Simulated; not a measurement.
Input and output for CsH: DFT, PBE, all-electron LAPW, scalar-relativistic.

The cell comes from a relaxation on PAW files under the same functional, begun from a database entry that needn't be the ground state.

Command: `dft run input.yaml --threads 1 --pin off --max-ram 2048MiB --backend cpu --events-out ev --progress --plain --runs-dir out` It took 5.6 s on 1 thread of Arm Neoverse V2, with other jobs on the host, peak memory 0.23 GiB.

```yaml
crystal:
  lattice:
    - [0.0, 3.2165047146, 3.2165047146]
    - [3.2165047146, 0.0, 3.2165047146]
    - [3.2165047146, 3.2165047146, 0.0]
  atoms:
    - { symbol: Cs, position: [0.0, 0.0, 0.0] }
    - { symbol: H, position: [0.5, 0.5, 0.5] }
kpoints:
  mp_grid: { grid: [8, 8, 8] }
  band_path:
    path:
      - [0.0, 0.0, 0.0]
      - [0.5, 0.0, 0.5]
      - [0.625, 0.25, 0.625]
      - [0.375, 0.375, 0.75]
      - [0.0, 0.0, 0.0]
      - [0.5, 0.5, 0.5]
      - [0.5, 0.25, 0.75]
      - [0.5, 0.0, 0.5]
    npoints: 14
scf:
  occupations: { method: fermi_dirac, width: 0.02 }
hamiltonian:
  xc: pbe
  pseudopotentials: { kind: all_electron, lapw: { basis_error: 0.0005 } }
output:
  forces: true
  stress: true
  eigenvalues: true
  populations: true
```

Output:

```
Cs: projections on atomic orbitals take those of the free atom 1s2 2s2 2p6 3s2 3p6 3d10 4s2 4p6 4d10 5s2 5p6 6s1, of charge +0.00 (hamiltonian.pseudopotentials.projection_atoms)
H: projections on atomic orbitals take those of the free atom 1s1, of charge +0.00 (hamiltonian.pseudopotentials.projection_atoms)
LAPW: plane waves up to 5.313 Å⁻¹, error target 5.0e-4 eV per atom; small_component_spin mean_spin; H in spheres of 1.308 Å, 1 of its electrons in bands, Dirac shells []; Cs in spheres of 1.909 Å, 25 of its electrons in bands, Dirac shells [] (how accurate: hamiltonian.pseudopotentials.lapw.basis_error, Limitations)
Engine: dft
Pseudopotentials: kind: all_electron
Pseudopotential: Cs, LAPW, valence charge 25, lapw/all_electron/scalar/gaussian/Cs, Koelling and Harmon's equation, gaussian nucleus
Pseudopotential: H, LAPW, valence charge 1, lapw/all_electron/scalar/gaussian/H, Koelling and Harmon's equation, gaussian nucleus
Functional definition: PBE
  parameter kappa = 0.804
  parameter beta = 0.06672455060314922
  exchange = pbe_x(kappa = kappa, mu = beta*pi^2/3)
  correlation = pbe_c(beta = beta)
Crystal: 2 atoms, lattice volume = 66.555 Å³
Basis set: ecut = 107.5654993300081 eV, 169 PW (Γ), exchange–correlation at level 2
Bands: 17, of which v1, the nominal top of the filled ones, is band 13 counted from 1 (12 counted from 0)
Symmetry: 48 space group operations
Space group: Fm-3m (ITA 225), of the structure as read, at distance tolerance 4.1e-5 Å
k-points: 29 of 512
Non-local potential: Cs, projectors of the file, none
Non-local potential: H, projectors of the file, none
Initial density: superposition of atomic densities (chi_scale 0.1, normalization cell, long waves kept (reshape's long-wave potential 0.00 eV rms))
Initial wavefunctions: plane waves of lowest kinetic energy (no species holds an atomic orbital)
Functional: x = pbe(κ = 0.804, μ = 0.2195149727645171), c = pbe(β = 0.06672455060314922)
iter 1 solved again at ethr=4.06e-3 eV; its pass at ethr=1.00e-1 eV (dr2=1.06e0 eV) is discarded
SCF iter   1: F=—  HF=-211902.578772 eV  |F-HF|=—  |Δ(HF+E_count)|=         —  Δρ=2.54e-2  dr2=1.05e0  ethr=4.06e-3  ⟨swp⟩=2.0  Hψ=3116  notcnv=0
preconditioner: auto → none  [insulator: Δε(μ)=4.089 eV  Ē_g=11.291 eV  σ=0.020 eV  W_gap=1.00  n_scr=14 (ndim 8)  ℏωp=12.9 eV  f_vac=0.000  D(μ)=0.00/eV (n_scr^D=0)  ε∞_Penn≈2.3]
iter 2 solved again at ethr=2.09e-4 eV; its pass at ethr=4.06e-3 eV (dr2=5.43e-2 eV) is discarded
SCF iter   2: F=—  HF=-211901.728443 eV  |F-HF|=—  |Δ(HF+E_count)|=   8.50e-1  Δρ=5.64e-3  dr2=5.43e-2  ethr=2.09e-4  ⟨swp⟩=2.1  Hψ=2681  notcnv=0
SCF iter   3: F=—  HF=-211901.738137 eV  |F-HF|=—  |Δ(HF+E_count)|=         —  Δρ=1.71e-3  dr2=4.63e-3  ethr=2.09e-4  ⟨swp⟩=3.0  Hψ=1775  notcnv=0
the basis was enlarged: its passes take 916.1 KiB over the memory plan, 1 of 1 planned eigensolver slots
SCF iter   4: F=—  HF=-211901.745230 eV  |F-HF|=—  |Δ(HF+E_count)|=   7.09e-3  Δρ=3.63e-4  dr2=2.05e-4  ethr=1.78e-5  ⟨swp⟩=3.0  Hψ=1841  notcnv=0
SCF iter   5: F=—  HF=-211901.745507 eV  |F-HF|=—  |Δ(HF+E_count)|=   2.77e-4  Δρ=5.28e-5  dr2=4.00e-6  ethr=7.88e-7  ⟨swp⟩=3.0  Hψ=1776  notcnv=0
SCF iter   6: F=-211901.745516 eV  HF=-211901.745516 eV  |F-HF|=3.39e-7  |Δ(HF+E_count)|=   9.11e-6  Δρ=7.77e-6  dr2=7.19e-8  ethr=1.54e-8  ⟨swp⟩=3.0  Hψ=1682  notcnv=0
SCF 1 converged in 6 iterations: F = -211901.745516 eV  dr2 = 7.19e-8
NSCF: frozen V_eff on 99 k-points
SCF converged after 6 iterations
Free energy (F): -211901.745516 eV
Harris-Foulkes:  -211901.745516 eV  (|F-HF|=3.39e-7)
Internal energy: -211901.745516 eV  (E = F + TS)
E sigma→0 (E₀):  -211901.745516 eV
Fermi energy:    6.132930 eV
--- Per-component energies (eV) ---
  E_band       = -1583.822154
  E_kinetic    = 225266.274457
  E_xc         = -5250.702495
  E_electrostatic = -431917.317478  (all electrons and nuclei)
  E_smearing   = -0.000000  (= −TS)
  E_closure    = 0.000000  (closes the sum)
  E_atoms      = -211897.201412  (free atoms, spherical and without spin; not in F)
  Σ components = -211901.745516   (vs F -211901.745516, Δ=0.00e0)
  Basis errors (estimates in eV, not in F): energy 1.7e-4 per atom: plane waves 1.5e-4 (7.6e-5 summed), levels above the bands 2.9e-112, relativity 3.4e-9, radial functions 1.6e-5, core shells 5.2e-7; eigenvalues (radial functions only) 8.5e-5; not estimated: angular momenta, meshes, grids; target (lapw.basis_error) 5.0e-4; muffin-tin radii H 1.308 Å, Cs 1.909 Å
--- Forces (eV/Å), atoms counted from 1 ---
  atom   1  Cs     0.00000000     0.00000000     0.00000000
  atom   2  H      0.00000000    -0.00000000     0.00000000
  max |Σ_I F_I| component: 3.00e-31 eV/Å
--- Stress (GPa, compression-positive) ---
        0.008360       0.000000      -0.000000
        0.000000       0.008360      -0.000000
       -0.000000      -0.000000       0.008360
  P = ⅓ Tr σ = 0.0084 GPa (0.084 kbar)
--- Band table (eV; the first three rows and the last of 29) ---
  k-point 0: bands = ["-150.3094", "-150.3094", "-150.3094", "-63.8355", "-63.8355", "-63.8355", "-63.8316", "-63.8316", "-16.4539", "-2.9455", "-2.9455", "-2.9455", "3.3194", "10.1915", "10.1915", "10.1915", "10.7496"]
  k-point 1: bands = ["-150.3094", "-150.3094", "-150.3094", "-63.8355", "-63.8355", "-63.8355", "-63.8316", "-63.8316", "-16.4440", "-3.0727", "-2.9583", "-2.9583", "3.5433", "9.6831", "10.2968", "10.2968", "10.5981"]
  k-point 2: bands = ["-150.3094", "-150.3094", "-150.3094", "-63.8355", "-63.8355", "-63.8355", "-63.8316", "-63.8316", "-16.4197", "-3.3554", "-2.9888", "-2.9888", "4.0848", "8.6122", "10.2188", "10.2188", "10.8047"]
  k-point 28: bands = ["-150.3094", "-150.3094", "-150.3094", "-63.8355", "-63.8355", "-63.8355", "-63.8316", "-63.8316", "-16.3627", "-3.4042", "-3.4042", "-3.2330", "4.2874", "9.1861", "9.1861", "10.1550", "13.1631"]
--- Löwdin populations: 2 sites ---
  site symbol       q [e]
     0     Cs     54.2931
     1      H      1.6357
  spilling = 0.001271 (of n_electrons = 56.000000)
```

populations.tsv:

```
# site	symbol	l	j	q
# orbitals = lowdin
# n_electrons = 56.000000
# spilling = 0.001271
# projection_atom_Cs: 1s2 2s2 2p6 3s2 3p6 3d10 4s2 4p6 4d10 5s2 5p6 6s1
# projection_atom_H: 1s1
0	Cs	0_1S	-	2.000000
0	Cs	0_2S	-	1.999987
0	Cs	0_3S	-	1.999816
0	Cs	0_4S	-	1.997899
0	Cs	0_5S	-	1.964043
0	Cs	0_6S	-	0.353112
0	Cs	1_2P	-	6.000000
0	Cs	1_3P	-	5.999998
0	Cs	1_4P	-	5.999867
0	Cs	1_5P	-	5.978393
0	Cs	2_3D	-	10.000000
0	Cs	2_4D	-	9.999974
1	H	0_1S	-	1.635723
```

Next run (cell and atoms relaxed), as changes to the input before:

```diff
   mp_grid: { grid: [8, 8, 8] }
-  band_path:
-    path:
-      - [0.0, 0.0, 0.0]
-      - [0.5, 0.0, 0.5]
-      - [0.625, 0.25, 0.625]
-      - [0.375, 0.375, 0.75]
-      - [0.0, 0.0, 0.0]
-      - [0.5, 0.5, 0.5]
-      - [0.5, 0.25, 0.75]
-      - [0.5, 0.0, 0.5]
-    npoints: 14
 scf:
   eigenvalues: true
-  populations: true
+relax:
+  f_tol: 0.005
+  max_steps: 12
+  cell: {}
```

Command: `dft run input.yaml --threads 1 --pin off --max-ram 2048MiB --backend cpu --events-out ev --progress --plain --runs-dir out` It took 4.4 s on 1 thread of Arm Neoverse V2 (shared host), peak memory 0.23 GiB.

Results part of the output:

```
basis re-selected at this cell: Δ(F+E_penalty+E_count) = -4.485e-8 eV, ΔP = -0.000 GPa vs the last step (what re-selecting the basis moved, after the strain that the cell walked since its last selection, with what the two solves' SCF thresholds leave and, on support functions, any second-order correction that the steps lacked; it is no measure of the basis error at this ecutwfc). This SCF's stress stands 8.17e-3 GPa from its target on what of the cell is left free (relax.cell.stress_tol is 5.00e-2 GPa) and its largest allowed force component is 1.44e-31 eV/Å (relax.f_tol is 5.00e-3 eV/Å): within both
SCF converged after 2 iterations
Free energy (F): -211901.745488 eV
Harris-Foulkes:  -211901.745488 eV  (|F-HF|=1.13e-7)
Internal energy: -211901.745488 eV  (E = F + TS)
E sigma→0 (E₀):  -211901.745488 eV
Fermi energy:    6.133015 eV
--- Per-component energies (eV) ---
  E_band       = -2003.364104
  E_kinetic    = 225266.268771
  E_xc         = -5250.702409
  E_electrostatic = -431917.311849  (all electrons and nuclei)
  E_smearing   = -0.000000  (= −TS)
  E_closure    = 0.000000  (closes the sum)
  E_atoms      = -211897.201412  (free atoms, spherical and without spin; not in F)
  Σ components = -211901.745488   (vs F -211901.745488, Δ=0.00e0)
  Basis errors (estimates in eV, not in F): energy 1.7e-4 per atom: plane waves 1.6e-4 (8.4e-5 summed), levels above the bands 2.9e-112, relativity 7.5e-9, radial functions 1.0e-5, core shells 2.0e-12; eigenvalues (radial functions only) 6.2e-5; not estimated: angular momenta, meshes, grids; target (lapw.basis_error) 5.0e-4; muffin-tin radii H 1.252 Å, Cs 1.868 Å
--- Forces (eV/Å), atoms counted from 1 ---
  atom   1  Cs    -0.00000000    -0.00000000     0.00000000
  atom   2  H      0.00000000    -0.00000000    -0.00000000
  max |Σ_I F_I| component: 9.86e-32 eV/Å
--- Stress (GPa, compression-positive) ---
        0.008166       0.000000       0.000000
        0.000000       0.008166      -0.000000
        0.000000      -0.000000       0.008166
  P = ⅓ Tr σ = 0.0082 GPa (0.082 kbar)
--- Band table (eV; the first three rows and the last of 29) ---
  k-point 0: bands = ["-209.7719", "-150.3094", "-150.3094", "-150.3094", "-63.8355", "-63.8355", "-63.8355", "-63.8316", "-63.8316", "-16.4539", "-2.9454", "-2.9454", "-2.9454", "3.3194", "10.1916", "10.1916", "10.1916", "10.7498"]
  k-point 1: bands = ["-209.7719", "-150.3094", "-150.3094", "-150.3094", "-63.8355", "-63.8355", "-63.8355", "-63.8316", "-63.8316", "-16.4439", "-3.0726", "-2.9582", "-2.9582", "3.5433", "9.6832", "10.2968", "10.2968", "10.5983"]
  k-point 2: bands = ["-209.7719", "-150.3094", "-150.3094", "-150.3094", "-63.8355", "-63.8355", "-63.8355", "-63.8316", "-63.8316", "-16.4196", "-3.3553", "-2.9888", "-2.9888", "4.0848", "8.6124", "10.2189", "10.2189", "10.8050"]
  k-point 28: bands = ["-209.7719", "-150.3094", "-150.3094", "-150.3094", "-63.8355", "-63.8355", "-63.8354", "-63.8316", "-63.8316", "-16.3626", "-3.4041", "-3.4041", "-3.2329", "4.2873", "9.1864", "9.1864", "10.1550", "13.1632"]
--- Relaxed structure (1 steps of the walk, 1 accepted, 1 SCFs on fresh bases) ---
  F+E_penalty+E_count = -211901.74548786 eV   max|allowed force component| = 1.438e-31 eV/Å   (the final SCF, on the basis selected at the relaxed cell)
  cell:  # Å, volume = 66.5553 Å³
    - [0.0, 3.2165047146, 3.2165047146]
    - [3.2165047146, 0.0, 3.2165047146]
    - [3.2165047146, 3.2165047146, 0.0]
  atoms:
    - { symbol: Cs, position: [0.0, 0.0, 0.0] }
    - { symbol: H, position: [0.5, 0.5, 0.5] }
```

Next run (no relativity), as changes to the input before:

```diff
   mp_grid: { grid: [8, 8, 8] }
+  band_path:
+    path:
+      - [0.0, 0.0, 0.0]
+      - [0.5, 0.0, 0.5]
+      - [0.625, 0.25, 0.625]
+      - [0.375, 0.375, 0.75]
+      - [0.0, 0.0, 0.0]
+      - [0.5, 0.5, 0.5]
+      - [0.5, 0.25, 0.75]
+      - [0.5, 0.0, 0.5]
+    npoints: 8
 scf:
   xc: pbe
-  pseudopotentials: { kind: all_electron, lapw: { basis_error: 0.0005 } }
+  pseudopotentials:
+    kind: all_electron
+    lapw: { basis_error: 0.0005 }
+    relativity: none
 output:
   eigenvalues: true
-relax:
-  f_tol: 0.005
-  max_steps: 12
-  cell: {}
+  populations: true
```

Results part of the output:

```
SCF 1 converged in 6 iterations: F = -205627.924075 eV  dr2 = 6.68e-8
the search or the solves at the SCF's close seem to have found levels that the self-consistency loop had missed (the run counts 2). By its estimate they hold under 1e-12 electrons; where the run keeps them, the occupations were computed again with them
NSCF: frozen V_eff on 57 k-points
SCF converged after 6 iterations
Free energy (F): -205627.924075 eV
Harris-Foulkes:  -205627.924075 eV  (|F-HF|=3.03e-7)
Internal energy: -205627.924075 eV  (E = F + TS)
E sigma→0 (E₀):  -205627.924075 eV
Fermi energy:    6.344621 eV
--- Per-component energies (eV) ---
  E_band       = -1970.685736
  E_kinetic    = 205555.266728
  E_xc         = -5078.604831
  E_electrostatic = -406104.585972  (all electrons and nuclei)
  E_smearing   = -0.000000  (= −TS)
  E_closure    = 0.000000  (closes the sum)
  E_atoms      = -205623.278748  (free atoms, spherical and without spin; not in F)
  Σ components = -205627.924075   (vs F -205627.924075, Δ=0.00e0)
  Basis errors (estimates in eV, not in F): energy 1.6e-4 per atom: plane waves 1.5e-4 (7.5e-5 summed), levels above the bands 2.2e-109, relativity 0.0e0, radial functions 1.5e-5, core shells 3.2e-12; eigenvalues (radial functions only) 9.0e-5; not estimated: angular momenta, meshes, grids; target (lapw.basis_error) 5.0e-4; muffin-tin radii H 1.308 Å, Cs 1.908 Å
--- Forces (eV/Å), atoms counted from 1 ---
  atom   1  Cs    -0.00000000     0.00000000    -0.00000000
  atom   2  H      0.00000000    -0.00000000    -0.00000000
  max |Σ_I F_I| component: 1.23e-31 eV/Å
--- Stress (GPa, compression-positive) ---
        0.138912      -0.000000       0.000000
       -0.000000       0.138912      -0.000000
        0.000000      -0.000000       0.138912
  P = ⅓ Tr σ = 0.1389 GPa (1.389 kbar)
--- Band table (eV; the first three rows and the last of 29) ---
  k-point 0: bands = ["-192.7963", "-146.6052", "-146.6052", "-146.6052", "-66.7788", "-66.7788", "-66.7788", "-66.7746", "-66.7746", "-14.2432", "-2.7623", "-2.7623", "-2.7623", "3.7021", "10.0272", "10.0272", "10.0272", "11.1748"]
  k-point 1: bands = ["-192.7963", "-146.6052", "-146.6052", "-146.6052", "-66.7788", "-66.7788", "-66.7788", "-66.7746", "-66.7746", "-14.2284", "-2.8922", "-2.7756", "-2.7756", "3.9067", "9.6272", "10.1337", "10.1337", "10.9257"]
  k-point 2: bands = ["-192.7963", "-146.6052", "-146.6052", "-146.6052", "-66.7788", "-66.7788", "-66.7788", "-66.7746", "-66.7746", "-14.1922", "-3.1835", "-2.8074", "-2.8074", "4.3958", "8.7095", "10.0751", "10.0751", "11.0164"]
  k-point 28: bands = ["-192.7963", "-146.6052", "-146.6052", "-146.6052", "-66.7788", "-66.7788", "-66.7788", "-66.7746", "-66.7746", "-14.1066", "-3.2383", "-3.2383", "-3.0610", "4.4349", "9.1872", "9.1872", "10.2613", "12.9768"]
--- Löwdin populations: 2 sites ---
  site symbol       q [e]
     0     Cs     54.2745
     1      H      1.6448
  spilling = 0.001440 (of n_electrons = 56.000000)
```

Next run (no relativity, cell and atoms relaxed), as changes to the input before:

```diff
   mp_grid: { grid: [8, 8, 8] }
-  band_path:
-    path:
-      - [0.0, 0.0, 0.0]
-      - [0.5, 0.0, 0.5]
-      - [0.625, 0.25, 0.625]
-      - [0.375, 0.375, 0.75]
-      - [0.0, 0.0, 0.0]
-      - [0.5, 0.5, 0.5]
-      - [0.5, 0.25, 0.75]
-      - [0.5, 0.0, 0.5]
-    npoints: 8
 scf:
   eigenvalues: true
-  populations: true
+relax:
+  f_tol: 0.005
+  max_steps: 20
+  cell: {}
```

Command: `dft run input.yaml --threads 1 --pin off --max-ram 2048MiB --backend cpu --events-out ev --progress --plain --runs-dir out` It took 7.5 s on 1 thread of Arm Neoverse V2, on a shared host, peak memory 0.24 GiB.

Results part of the output:

```
basis re-selected at this cell: Δ(F+E_penalty+E_count) = +4.241e-7 eV, ΔP = -0.000 GPa vs the last step (what re-selecting the basis moved, after the strain that the cell walked since its last selection, with what the two solves' SCF thresholds leave and, on support functions, any second-order correction that the steps lacked; it is no measure of the basis error at this ecutwfc). This SCF's stress stands 1.65e-3 GPa from its target on what of the cell is left free (relax.cell.stress_tol is 5.00e-2 GPa) and its largest allowed force component is 1.27e-31 eV/Å (relax.f_tol is 5.00e-3 eV/Å): within both
SCF converged after 2 iterations
Free energy (F): -205627.924485 eV
Harris-Foulkes:  -205627.924485 eV  (|F-HF|=2.04e-10)
Internal energy: -205627.924485 eV  (E = F + TS)
E sigma→0 (E₀):  -205627.924485 eV
Fermi energy:    6.207330 eV
--- Per-component energies (eV) ---
  E_band       = -1974.815876
  E_kinetic    = 205555.099701
  E_xc         = -5078.543053
  E_electrostatic = -406104.481133  (all electrons and nuclei)
  E_smearing   = -0.000000  (= −TS)
  E_closure    = 0.000000  (closes the sum)
  E_atoms      = -205623.278748  (free atoms, spherical and without spin; not in F)
  Σ components = -205627.924485   (vs F -205627.924485, Δ=0.00e0)
  Basis errors (estimates in eV, not in F): energy 1.7e-4 per atom: plane waves 1.6e-4 (8.3e-5 summed), levels above the bands 1.9e-108, relativity 0.0e0, radial functions 9.9e-6, core shells 3.0e-12; eigenvalues (radial functions only) 6.1e-5; not estimated: angular momenta, meshes, grids; target (lapw.basis_error) 5.0e-4; muffin-tin radii H 1.259 Å, Cs 1.877 Å
--- Forces (eV/Å), atoms counted from 1 ---
  atom   1  Cs    -0.00000000     0.00000000    -0.00000000
  atom   2  H      0.00000000    -0.00000000    -0.00000000
  max |Σ_I F_I| component: 1.07e-31 eV/Å
--- Stress (GPa, compression-positive) ---
        0.001653      -0.000000      -0.000000
       -0.000000       0.001653      -0.000000
       -0.000000      -0.000000       0.001653
  P = ⅓ Tr σ = 0.0017 GPa (0.017 kbar)
--- Band table (eV; the first three rows and the last of 29) ---
  k-point 0: bands = ["-192.9472", "-146.7561", "-146.7561", "-146.7561", "-66.9295", "-66.9295", "-66.9295", "-66.9254", "-66.9254", "-14.3849", "-2.9204", "-2.9204", "-2.9204", "3.5824", "9.8817", "9.8817", "9.8817", "10.9724"]
  k-point 1: bands = ["-192.9472", "-146.7561", "-146.7561", "-146.7561", "-66.9295", "-66.9295", "-66.9295", "-66.9254", "-66.9254", "-14.3710", "-3.0442", "-2.9332", "-2.9332", "3.7821", "9.4846", "9.9865", "9.9865", "10.7364"]
  k-point 2: bands = ["-192.9472", "-146.7561", "-146.7561", "-146.7561", "-66.9295", "-66.9295", "-66.9295", "-66.9254", "-66.9254", "-14.3369", "-3.3225", "-2.9637", "-2.9637", "4.2617", "8.5706", "9.9288", "9.9288", "10.8380"]
  k-point 28: bands = ["-192.9472", "-146.7561", "-146.7561", "-146.7561", "-66.9295", "-66.9295", "-66.9295", "-66.9254", "-66.9254", "-14.2563", "-3.3759", "-3.3759", "-3.2055", "4.3169", "9.0378", "9.0378", "10.1046", "12.7704"]
--- Relaxed structure (3 steps of the walk, 3 accepted, 1 SCFs on fresh bases) ---
  F+E_penalty+E_count = -205627.92448549 eV   max|allowed force component| = 1.274e-31 eV/Å   (the final SCF, on the basis selected at the relaxed cell)
  cell:  # Å, volume = 67.5773 Å³
    - [-1.0190744065791179e-34, 3.2328849575863496, 3.2328849575863496]
    - [3.2328849575863496, -1.512688572265878e-34, 3.2328849575863496]
    - [3.2328849575863496, 3.2328849575863496, 1.4330733842518846e-35]
  atoms:
    - { symbol: Cs, position: [5.847312932143734e-38, -3.3134773280908873e-37, -3.313477328091857e-37] }
    - { symbol: H, position: [0.5, 0.5, 0.5] }
```
